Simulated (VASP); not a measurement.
## CuO: density of states with LDA

Crystal: CuO.

```
Cu O
1.0
     2.83633    0.00000    0.00000
    -1.41816    2.45633    0.00000
     0.00000    0.00000    2.76811
Cu O
1 1
Direct
  0.00000 0.00000 0.00000
  0.66667 0.33333 0.50000
```

Measurements of this composition are mostly on another form, of space group No. 15.

| Quantity | Value |
| --- | --- |
| Program | VASP 6.6.1 |
| Task | density of states |
| Functional | LDA |
| Potentials or basis | VASP PAW LDA potentials, release 64 (Cu, O) |
| Cutoff | 520 eV |
| k mesh | 11 × 11 × 10 |
| Occupations | gaussian, width 0.02 eV |
| Spin | no spin polarisation |
| k mesh for the DOS | 17 × 17 × 15 |
| Occupations for the DOS | tetrahedron |
| Further INCAR settings | ALGO = Normal; EDIFF = 1e-06; NBANDS = 16 |

```json
{"Valence electrons inside the program's atomic spheres": "Cu 9.79; O 4.86"}
```

Levels at points of the mesh, in eV from the Fermi level:
| k point | band 5 | band 6 | band 7 | band 8 | band 9 | band 10 | band 11 | band 12 | band 13 | band 14 |
| --- | --- | --- | --- | --- | --- | --- | --- | --- | --- | --- |
| (0.00, 0.00, 0.00) | -2.59 | -1.78 | -1.78 | -0.10 | -0.10 | 1.14 | 15.06 | 16.50 | 16.50 | 18.46 |

States per cell in windows of 0.5 eV (zero at the Fermi level; states under -8 eV left out):
```
from (eV)  total  Cu1_d  O2_p  Cu1_s  Cu1_p  O2_s  O2_d
     -8.0   0.01   0.00  0.00   0.00   0.00  0.00  0.00
     -7.5   0.05   0.00  0.02   0.01   0.00  0.00  0.00
     -7.0   0.23   0.02  0.09   0.03   0.01  0.00  0.00
     -6.5   0.61   0.08  0.24   0.07   0.02  0.00  0.00
     -6.0   0.86   0.16  0.34   0.06   0.03  0.01  0.00
     -5.5   0.66   0.14  0.27   0.02   0.04  0.01  0.00
     -5.0   0.61   0.16  0.25   0.01   0.03  0.00  0.00
     -4.5   1.15   0.38  0.47   0.01   0.05  0.00  0.00
     -4.0   1.25   0.53  0.47   0.00   0.03  0.00  0.00
     -3.5   0.60   0.28  0.21   0.00   0.01  0.00  0.00
     -3.0   0.59   0.49  0.04   0.00   0.00  0.00  0.00
     -2.5   1.67   1.49  0.03   0.01   0.02  0.00  0.00
     -2.0   2.23   2.09  0.05   0.01   0.00  0.02  0.00
     -1.5   2.14   1.83  0.17   0.02   0.02  0.02  0.00
     -1.0   1.31   0.90  0.27   0.01   0.03  0.01  0.00
     -0.5   1.12   0.61  0.39   0.01   0.01  0.00  0.00
      0.0   0.94   0.50  0.36   0.00   0.01  0.00  0.00
      0.5   0.04   0.02  0.02   0.00   0.00  0.00  0.00
      1.0   0.00   0.00  0.00   0.00   0.00  0.00  0.00
      1.5   0.01   0.00  0.00   0.00   0.00  0.00  0.00
      2.0   0.02   0.00  0.00   0.01   0.00  0.00  0.00
      2.5   0.03   0.00  0.01   0.01   0.00  0.00  0.00
      3.0   0.04   0.00  0.01   0.01   0.00  0.01  0.00
      3.5   0.06   0.00  0.01   0.01   0.00  0.01  0.00
      4.0   0.09   0.00  0.02   0.02   0.01  0.01  0.00
      4.5   0.10   0.00  0.03   0.02   0.01  0.01  0.00
      5.0   0.19   0.01  0.04   0.05   0.02  0.01  0.00
      5.5   0.43   0.03  0.08   0.11   0.05  0.02  0.00
      6.0   0.57   0.04  0.13   0.14   0.06  0.02  0.00
      6.5   0.26   0.02  0.06   0.05   0.04  0.01  0.00
      7.0   0.11   0.01  0.02   0.01   0.02  0.00  0.00
      7.5   0.06   0.00  0.01   0.01   0.01  0.00  0.00
```

Wall time 37 s on 1 thread of AMD EPYC 9R45 96-Core Processor (Zen 5), on a shared host, peak memory 0.17 GiB.

Caveat: an odd number of electrons without spin polarisation forces a metal; a magnetic or distorted state may lie lower; the run has no spin polarisation; semilocal functionals often make such compounds metallic where correlation or magnetic order opens a gap, which also shifts bond lengths.
